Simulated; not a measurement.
The calculation used DFT PBE, scalar-relativistic, plane waves, PAW. Settings: cutoff 420 eV, Γ-centred meshes spaced at most about 0.3 Å⁻¹ (2π included), Gaussian smearing. No spin polarisation in the final relaxations.

These are static total energies at zero pressure.

Two relaxed structures of Li₂O:

A.

```
CELL_PARAMETERS angstrom
4.67528 2.69927 2.93144
-4.67528 2.69927 2.93144
0.00000 -5.39855 2.93144
ATOMIC_POSITIONS crystal
Li 0.63441 0.00000 0.36559
Li 0.65887 0.50000 0.34113
Li 0.50000 0.34113 0.65887
Li 0.00000 0.36559 0.63441
Li 0.36559 0.63441 0.00000
Li 0.34113 0.65887 0.50000
O 0.71279 0.28721 0.50000
O 0.50000 0.71279 0.28721
O 0.28721 0.50000 0.71279
```

B.

```
CELL_PARAMETERS angstrom
3.45193 -5.78420 0.00000
3.45193 5.78420 0.00000
0.00000 0.00000 5.72129
ATOMIC_POSITIONS crystal
Li 0.00000 0.50000 0.50000
Li 0.50000 0.00000 0.50000
Li 0.12373 0.87627 0.19705
Li 0.37627 0.62373 0.19705
Li 0.87627 0.12373 0.80295
Li 0.62373 0.37627 0.80295
Li 0.75000 0.75000 0.00000
Li 0.25000 0.25000 0.00000
O 0.25000 0.75000 0.37488
O 0.75000 0.25000 0.62512
O 0.00000 0.00000 0.00000
O 0.50000 0.50000 0.00000
```

Problem. Which would you expect to be lower, and how large is the difference?

Solution. A is lower, by 55 meV/atom. A has space group R32 (No. 155), 24.7 Å³/atom and a gap of 2.56 eV on its mesh; B has space group Cmme (No. 67), 19.0 Å³/atom and a gap of 2.44 eV. The lower one is the more open, so pressure narrows the difference. In A, Li on its first site has 2 O at 1.78 Å; around Li on its second site lie 2 O at 1.79 Å and 2 Li at 2.57 Å; O has 4 Li at 1.78–1.79 Å. In B, Li on a site of symmetry 2/m has 2 O at 1.87 Å; Li on a site of symmetry m is surrounded by 2 O at 1.78–1.82 Å and 2 Li at 2.51 Å; O on a site of symmetry mm2 has 4 Li at 1.78–1.87 Å; 2 more sites not described. Both come from invented guesses. A third cell relaxed alike, in Fd-3m, lies 38 meV/atom below the lower of the two. The part of the Crystallography Open Database at hand lists Li2O in space groups No. 166, 225; no cell shown has one of them.

Kohn–Sham gaps at this level usually fall short of measured ones. Cells relaxed within their symmetry can be saddle points.

Timing: 3 of the runs behind this (PBE cell relaxation; inputs of 6 to 12 atoms) took 7.2 s to 2.1 min of wall time each, on one thread of Arm Neoverse V1. Launch command: `dft run input.yaml --threads 1 --pin off --max-ram 2560MiB --backend cpu --events-out ev --progress --plain --runs-dir out`. The hosts were shared, and the program was a development build.
